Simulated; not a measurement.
The system is TiMo.

```
Ti Mo
1.0
     3.16491    0.00000    0.00000
     0.00000    3.16491    0.00000
     0.00000    0.00000    3.16491
Ti Mo
1 1
Direct
  0.50000 0.50000 0.50000
  0.00000 0.00000 0.00000
```

The cell was built by a generator and needn't be a form met in nature.

| Property | Result |
| --- | --- |
| Program | unnamed code |
| Task | relaxation of cell and atoms |
| Functional | PBEsol0 |
| Potentials or basis | built-in PAW |
| Cutoff | 420 eV (not typed: the program's choice for these potentials) |
| k mesh | 4 × 4 × 4 |
| Occupations | fermi-dirac, width 0.05 eV |
| Spin | no spin polarisation |

At the start: volume 15.85 Å³/atom.

Q: Where does the relaxation end?

A: It ends after 5 steps and the volume is 15.06 Å³/atom (-5.0 %); space group Pm-3m (No. 221, to 0.05 Å).

Step by step:
```csv
step,energy change (eV),largest force (eV/Å),volume (Å³)
1,0.0000,0.0000,31.70
2,-0.0518,0.0000,30.29
3,-0.0525,0.0000,30.10
4,-0.0525,0.0000,30.11
5,-0.0521,0.0000,30.11
```

Final structure:
```yaml
crystal:
  lattice:
    - [3.11110, 0.00000, 0.00000]
    - [0.00000, 3.11110, 0.00000]
    - [0.00000, 0.00000, 3.11110]
  atoms:
    - { symbol: Ti, position: [0.50000, 0.50000, 0.50000] }
    - { symbol: Mo, position: [0.00000, 0.00000, 0.00000] }
```

Caveat: the k mesh is coarse (spacing up to 0.50 Å⁻¹), so the values aren't converged, least of all with exact exchange; the plane-wave basis is chosen anew once the cell has moved, so the energies of steps on either side of that aren't comparable; the PAW data sets come from PBE, with cores solved anew for the run's functional, which leaves a small shift of forces and pressure.

The PBEsol0 cell relaxation behind this (2 atoms in its input) took 81 s (wall time) on one NVIDIA H100 GPU, with 2 threads of AMD EPYC 7R13 (Zen 3). The host was shared, so the time is rough. The program was a development build.
